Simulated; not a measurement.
Computed with DFT PBE, scalar-relativistic, plane waves, PAW. Settings: cutoff 420 eV, Γ-centred meshes spaced at most about 0.3 Å⁻¹, and about 0.25 Å⁻¹ or finer for metals (2π included), Gaussian smearing. No spin polarisation.

Temperature and zero-point effects are left out.

Task: Order these relaxed structures of Zr2Te3O by energy, lowest first, with the energy over the lowest of them.
A.

Space group Pmm2 (No. 25). a = 3.384 Å, b = 5.403 Å, c = 9.875 Å, α = 90.00°, β = 90.00°, γ = 90.00°
| atom | site | symmetry | x | y | z |
| --- | --- | --- | --- | --- | --- |
| Zr | 1b | mm2 | 0.0000 | 0.5000 | 0.9344 |
| Zr | 1a | mm2 | 0.0000 | 0.0000 | 0.6177 |
| Te | 1c | mm2 | 0.5000 | 0.0000 | 0.8673 |
| Te | 1c | mm2 | 0.5000 | 0.0000 | 0.3778 |
| Te | 1d | mm2 | 0.5000 | 0.5000 | 0.6624 |
| O | 1d | mm2 | 0.5000 | 0.5000 | 0.0403 |

B.

Space group I4/mmm (No. 139). a = 5.883 Å, b = 5.883 Å, c = 9.686 Å, α = 90.00°, β = 90.00°, γ = 90.00°
| atom | site | symmetry | x | y | z |
| --- | --- | --- | --- | --- | --- |
| Zr | 4e | 4mm | 0.5000 | 0.5000 | 0.2024 |
| Te | 4d | -4m2 | 0.5000 | 0.0000 | 0.2500 |
| Te | 2a | 4/mmm | 0.0000 | 0.0000 | 0.0000 |
| O | 2b | 4/mmm | 0.5000 | 0.5000 | 0.0000 |

C.

Space group Amm2 (No. 38). a = 5.428 Å, b = 3.472 Å, c = 15.649 Å, α = 90.00°, β = 90.00°, γ = 90.00°
```csv
atom,site,symmetry,x,y,z
Zr,2a,mm2,0.0000,0.0000,0.0852
Zr,2b,mm2,0.5000,0.5000,0.3762
Te,2a,mm2,0.0000,0.5000,0.2345
Te,2a,mm2,0.0000,0.0000,0.4322
Te,2b,mm2,0.5000,0.5000,0.0555
O,2b,mm2,0.5000,0.0000,0.3164
```

Result: B (0 meV/atom), C (42 meV/atom), A (74 meV/atom). Counting O or Te atoms around Zr (for each partner element, those within 1.25 times its shortest distance or 1.15 times the sum of covalent radii, where it is the nearest in units of that sum or under 1.3; a plus sign parts groups by distance over the sum of covalent radii; a slash parts the counts of unlike sites): B has Zr 1+5; C has Zr 8/2+8; A has Zr 2+6/8. All come from invented guesses.

Weakly bound directions are ill-defined at this level, which has no dispersion term (Pmm2), and this can change margins and order among such cells. Spin–orbit coupling, which can matter for Te, is left out. Cells relaxed within their symmetry can be saddle points. Some structure types and database cells were kept out of the candidates from the start, so a known form may be missing.
